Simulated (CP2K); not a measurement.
# AlN at PBE/DZVP: moving one setting at a time, part 2 of 2

Which settings matter? One reference run, then one change at a time; some changes are unwise on purpose.

CP2K 2026.2.

**6. Change: CUTOFF = 1000**

Contents of run.inp:

```
&GLOBAL
 PROJECT run
 RUN_TYPE ENERGY_FORCE
 PRINT_LEVEL LOW
&END GLOBAL
&FORCE_EVAL
 METHOD QS
 STRESS_TENSOR ANALYTICAL
 &DFT
  BASIS_SET_FILE_NAME BASIS_MOLOPT
  POTENTIAL_FILE_NAME GTH_POTENTIALS
  &QS
   EXTRAPOLATION USE_GUESS
  &END QS
  &MGRID
   CUTOFF 1000
   REL_CUTOFF 50
  &END MGRID
  &XC
   &XC_FUNCTIONAL PBE
   &END XC_FUNCTIONAL
  &END XC
  &KPOINTS
   SCHEME MONKHORST-PACK 5 5 5
   SYMMETRY F
   FULL_GRID F
  &END KPOINTS
  &SCF
   ADDED_MOS 8
   EPS_SCF 1e-6
   MAX_SCF 80
   &DIAGONALIZATION
   &END DIAGONALIZATION
   &MIXING
    METHOD BROYDEN_MIXING
    ALPHA 0.3
   &END MIXING
   &SMEAR
    METHOD FERMI_DIRAC
    ELECTRONIC_TEMPERATURE [K] 232
   &END SMEAR
   &PRINT
    &ITERATION_INFO
    &END ITERATION_INFO
   &END PRINT
  &END SCF
  &PRINT
   &BAND_STRUCTURE
    FILE_NAME bands.bs
    ADDED_MOS 6
    &KPOINT_SET
     UNITS B_VECTOR
     SPECIAL_POINT 0.00000000 0.00000000 0.00000000
     NPOINTS 0
    &END KPOINT_SET
    &KPOINT_SET
     UNITS B_VECTOR
     SPECIAL_POINT -0.50000000 -0.50000000 0.00000000
     NPOINTS 0
    &END KPOINT_SET
    &KPOINT_SET
     UNITS B_VECTOR
     SPECIAL_POINT -0.37500000 -0.37500000 0.25000000
     NPOINTS 0
    &END KPOINT_SET
    &KPOINT_SET
     UNITS B_VECTOR
     SPECIAL_POINT -0.37500000 0.00000000 0.37500000
     NPOINTS 0
    &END KPOINT_SET
    &KPOINT_SET
     UNITS B_VECTOR
     SPECIAL_POINT 0.00000000 0.00000000 0.50000000
     NPOINTS 0
    &END KPOINT_SET
    &KPOINT_SET
     UNITS B_VECTOR
     SPECIAL_POINT -0.50000000 -0.25000000 0.25000000
     NPOINTS 0
    &END KPOINT_SET
    &KPOINT_SET
     UNITS B_VECTOR
     SPECIAL_POINT 0.00000000 0.50000000 0.50000000
     NPOINTS 0
    &END KPOINT_SET
   &END BAND_STRUCTURE
  &END PRINT
 &END DFT
 &SUBSYS
  &CELL
   A 3.08988187 0.00000000 0.00000000
   B 1.54494093 2.67591619 0.00000000
   C 1.54494093 0.89197206 2.52287798
  &END CELL
  &COORD
   SCALED
   Al -0.00000000 0.00000000 0.00000000
   N 0.25000000 0.25000000 0.25000000
  &END COORD
  &KIND Al
   BASIS_SET DZVP-MOLOPT-SR-GTH
   POTENTIAL GTH-PBE
  &END KIND
  &KIND N
   BASIS_SET DZVP-MOLOPT-SR-GTH
   POTENTIAL GTH-PBE
  &END KIND
 &END SUBSYS
 &PRINT
  &STRESS_TENSOR
  &END STRESS_TENSOR
  &FORCES
  &END FORCES
 &END PRINT
&END FORCE_EVAL
```

Command:

```bash
$ cp2k.psmp -i run.inp
```

Log, cut to the lines that bear on the results:

```text
[...]
 CP2K| version string:                                       CP2K version 2026.2
[...]
                             - Atoms:                                          2
[...]
                             - Spherical basis functions:                     26
[...]
 Number of electrons:                                                          8
[...]
     1 NoMix/Diag. 0.30E+00    0.6     1.62460661       -12.2549664965 -1.23E+01
[...]
    10 Broy./Diag. 0.30E+00    0.9     0.00000003       -12.1228726172  4.09E-06
  *** SCF run converged in    10 steps ***
[...]
  Overlap energy of the core charge distribution:               0.00000000030282
  Self energy of the core charge distribution:                -30.49251467522296
  Core Hamiltonian energy:                                      8.69061291574809
  Hartree energy:                                              13.13723044033375
  Exchange-correlation energy:                                 -3.45820129833660
  Electronic entropic energy:                                  -0.00000000000000
  Fermi energy:                                                 0.29316940939417
  Total energy:                                               -12.12287261717490
  Total energy (extrapolated to T->0):                        -12.12287261717490
[...]
 ENERGY| Total FORCE_EVAL ( QS ) energy [hartree]            -12.122872968315754
 FORCES| Atomic forces [hartree/bohr]
 FORCES|   Atom     x               y               z               |f|
 FORCES|      1 -2.81987405E-09 -3.48401680E-09  6.57448814E-08   6.58974923E-08
 FORCES|      2  3.95916585E-09  4.44934962E-09 -6.52578174E-08   6.55290350E-08
 FORCES| Sum     1.13929180E-09  9.65332817E-10  4.87064011E-10
 FORCES| Total atomic force                                       1.57069558E-09
 STRESS| Analytical stress tensor [bar]
 STRESS|                        x                   y                   z
 STRESS|      x        4.00929464746E+04   3.20089043315E-01   2.26336494919E-01
 STRESS|      y        3.20089043315E-01   4.00931093563E+04   2.82969651289E-01
 STRESS|      z        2.26336494919E-01   2.82969651289E-01   4.00911759585E+04
 STRESS| 1/3 Trace                                             4.00924105965E+04
 STRESS| Determinant                                           6.44445963629E+13
[...]
```

Wall time 12 s (2 threads of Arm Neoverse V1, shared host); peak memory 0.28 GiB.

Against the reference run the gap moves by 0.00 eV and the energy by 0.0 meV/atom.

**7. Change: ELECTRONIC_TEMPERATURE = 3000**

run.inp: that of step 6 with these lines changed.

```diff
@@ -15,3 +15,3 @@
   &MGRID
-   CUTOFF 1000
+   CUTOFF 500
    REL_CUTOFF 50
@@ -39,3 +39,3 @@
     METHOD FERMI_DIRAC
-    ELECTRONIC_TEMPERATURE [K] 232
+    ELECTRONIC_TEMPERATURE [K] 3000
    &END SMEAR
```

Command:

```bash
$ cp2k.psmp -i run.inp
```

Log, cut to the lines that bear on the results:

```text
[...]
 CP2K| version string:                                       CP2K version 2026.2
[...]
                             - Atoms:                                          2
[...]
                             - Spherical basis functions:                     26
[...]
 Number of electrons:                                                          8
[...]
     1 NoMix/Diag. 0.30E+00    0.5     1.62460820       -12.2549671620 -1.23E+01
[...]
    10 Broy./Diag. 0.30E+00    0.7     0.00000003       -12.1228731154  4.22E-06
  *** SCF run converged in    10 steps ***
[...]
  Overlap energy of the core charge distribution:               0.00000000030282
  Self energy of the core charge distribution:                -30.49251467522296
  Core Hamiltonian energy:                                      8.69059699736025
  Hartree energy:                                              13.13724994701889
  Exchange-correlation energy:                                 -3.45818813919906
  Electronic entropic energy:                                  -0.00001724564642
  Fermi energy:                                                 0.29020295179407
  Total energy:                                               -12.12287311537963
  Total energy (extrapolated to T->0):                        -12.12286449255642
[...]
 ENERGY| Total FORCE_EVAL ( QS ) energy [hartree]            -12.122873459991508
 FORCES| Atomic forces [hartree/bohr]
 FORCES|   Atom     x               y               z               |f|
 FORCES|      1 -2.58255325E-08 -1.67415511E-08  5.62761516E-08   6.41423643E-08
 FORCES|      2 -1.10833411E-07 -6.22151785E-08 -1.12074915E-07   1.69456661E-07
 FORCES| Sum    -1.36658944E-07 -7.89567295E-08 -5.57987629E-08
 FORCES| Total atomic force                                       1.67401714E-07
 STRESS| Analytical stress tensor [bar]
 STRESS|                        x                   y                   z
 STRESS|      x        4.01058721506E+04   2.70269289018E+00   1.91110530637E+00
 STRESS|      y        2.70269289018E+00   4.01032842557E+04   1.25574451136E+00
 STRESS|      z        1.91110530637E+00   1.25574451136E+00   4.01006637786E+04
 STRESS| 1/3 Trace                                             4.01032733950E+04
 STRESS| Determinant                                           6.44969924701E+13
[...]
```

It took 9 s on 2 threads of Arm Neoverse V1, shared host; peak memory 0.22 GiB.

Against the reference run the gap moves by 0.00 eV and the energy by 0.0 meV/atom.

**8. Change: KPOINTS = 1x1x1**

run.inp: that of step 7 with these lines changed.

```diff
@@ -23,3 +23,3 @@
   &KPOINTS
-   SCHEME MONKHORST-PACK 5 5 5
+   SCHEME MONKHORST-PACK 1 1 1
    SYMMETRY F
@@ -39,3 +39,3 @@
     METHOD FERMI_DIRAC
-    ELECTRONIC_TEMPERATURE [K] 3000
+    ELECTRONIC_TEMPERATURE [K] 232
    &END SMEAR
```

Command:

```bash
$ cp2k.psmp -i run.inp
```

Log, cut to the lines that bear on the results:

```text
[...]
 CP2K| version string:                                       CP2K version 2026.2
[...]
                             - Atoms:                                          2
[...]
                             - Spherical basis functions:                     26
[...]
 Number of electrons:                                                          8
[...]
     1 NoMix/Diag. 0.30E+00    0.3     1.79647207       -12.2549671620 -1.23E+01
[...]
    10 Broy./Diag. 0.30E+00    0.5     0.00000035       -11.6953906860  2.61E-05
  *** SCF run converged in    10 steps ***
[...]
  Overlap energy of the core charge distribution:               0.00000000030282
  Self energy of the core charge distribution:                -30.49251467522296
  Core Hamiltonian energy:                                      9.66772931102299
  Hartree energy:                                              12.76167638893689
  Exchange-correlation energy:                                 -3.63228171108559
  Electronic entropic energy:                                  -0.00000000000000
  Fermi energy:                                                 0.38740197835637
  Total energy:                                               -11.69539068604585
  Total energy (extrapolated to T->0):                        -11.69539068604585
[...]
 ENERGY| Total FORCE_EVAL ( QS ) energy [hartree]            -11.695391955918083
 FORCES| Atomic forces [hartree/bohr]
 FORCES|   Atom     x               y               z               |f|
 FORCES|      1 -2.76528360E-07 -1.02682204E-07 -4.81036220E-07   5.64276009E-07
 FORCES|      2  3.05274044E-08 -3.93715906E-08  3.80892735E-07   3.84137111E-07
 FORCES| Sum    -2.46000955E-07 -1.42053795E-07 -1.00143485E-07
 FORCES| Total atomic force                                       3.01205027E-07
 STRESS| Analytical stress tensor [bar]
 STRESS|                        x                   y                   z
 STRESS|      x        2.40405256755E+05   1.06045505391E+00   7.49952158666E-01
 STRESS|      y        1.06045505391E+00   2.40370792661E+05   1.68925103896E+00
 STRESS|      z        7.49952158666E-01   1.68925103896E+00   2.40362685923E+05
 STRESS| 1/3 Trace                                             2.40379578446E+05
 STRESS| Determinant                                           1.38896948238E+16
[...]
```

Wall time 6.7 s (2 threads of Arm Neoverse V1, shared host); peak memory 0.22 GiB.

Against the reference run the gap moves by -1.80 eV and the energy by +5816.2 meV/atom.

**9. What moved**

The summary covers parts 1 to 2.

| change | ends | gap (eV) | energy (meV/atom) | pressure (GPa) | time |
| --- | --- | --- | --- | --- | --- |
| none | converged | 3.31 | 0 | 4.0 | 9 s |
| EPS_SCF = 1e-9 | converged | 0.00 | 0.0 | 0.0 | 13 s |
| KPOINTS = 3x3x3 | converged | -0.10 | +98.8 | +0.4 | 7.2 s |
| ALPHA = 0.6 | converged | 0.00 | 0.0 | 0.0 | 8.3 s |
| CUTOFF = 1000 | converged | 0.00 | 0.0 | 0.0 | 12 s |
| ELECTRONIC_TEMPERATURE = 3000 | converged | 0.00 | 0.0 | 0.0 | 9 s |
| KPOINTS = 1x1x1 | converged | -1.80 | +5816.2 | +20.0 | 6.7 s |

The first row holds values, the others changes from it. Keys are the program's: temperature in eV (tblite) or K (CP2K), cutoffs in Ry, CUTOFP in Å. Among the numerical settings, KPOINTS = 1x1x1 moves the energy most (+5816.2 meV/atom). The changed runs test settings; they are no properties of the crystal.
